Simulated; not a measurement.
All numbers below come from DFT PBE, scalar-relativistic, plane waves, PAW. Settings: cutoff 420 eV, Γ-centred meshes spaced at most about 0.3 Å⁻¹, and about 0.25 Å⁻¹ or finer for metals (2π included), Gaussian smearing. Spin is collinear.

All energies are static (0 K, no zero-point motion).

Two relaxed structures of CoSi4Ru3:

A. (parallel moments up to 0.6 μB) Space group P4/mmm (No. 123), tetragonal, a = 5.795 Å, c = 2.924 Å. Around Si lie 2 Co at 2.48 Å, 6 Ru at 2.52–2.55 Å and 6 Si at 2.84–2.96 Å; Co has 8 Si at 2.48 Å, 4 Ru at 2.90 Å and 2 Co at 2.92 Å; Ru on a site of symmetry 4/mmm has 8 Si at 2.55 Å and 6 Ru at 2.90–2.92 Å; Ru on a site of symmetry mmm has 8 Si at 2.52 Å, 2 Co at 2.90 Å and 4 Ru at 2.90–2.92 Å.

B. (parallel moments up to 0.7 μB) Space group P4/mmm (No. 123), tetragonal, a = 4.125 Å, c = 5.798 Å. Si has 2 Co at 2.51 Å, 6 Ru at 2.51–2.54 Å and 6 Si at 2.85–2.95 Å; Co is surrounded by 8 Si at 2.51 Å and 6 Ru at 2.90–2.92 Å; around Ru on its first site lie 8 Si at 2.54 Å and 6 Ru at 2.90–2.92 Å; Ru on its second site has 8 Si at 2.54 Å, 2 Co at 2.90 Å and 4 Ru at 2.92 Å; Ru on its third site is surrounded by 8 Si at 2.51 Å, 2 Ru at 2.90 Å and 4 Co at 2.92 Å.

Question: Which placement of the atoms is lower in energy, and by how much?

Answer: A is lower, by 14 meV/atom. The two share one framework of sites and differ in which element sits where. A has space group P4/mmm (No. 123), 12.3 Å³/atom and no gap on its mesh; B has space group P4/mmm (No. 123), 12.3 Å³/atom and no gap. Counting Si atoms around Co and Ru (those within 1.25 times the shortest such distance or 1.15 times the sum of covalent radii, 1.27 where that leaves under three), A and B both have Co 8, Ru 8. Both come from invented guesses. Shaken at random and relaxed again, A came back. The lowest form computed isn't among them: it has space group P4/mmm (No. 123), 12.2 Å³/atom and lies 24 meV/atom below the best shown. Checks on A: no imaginary mode on a 1×1×4 q mesh.

For metals, differences of a few meV/atom aren't resolved. The magnetic state reached may not be the lowest. Cells without such a test can be saddle points.
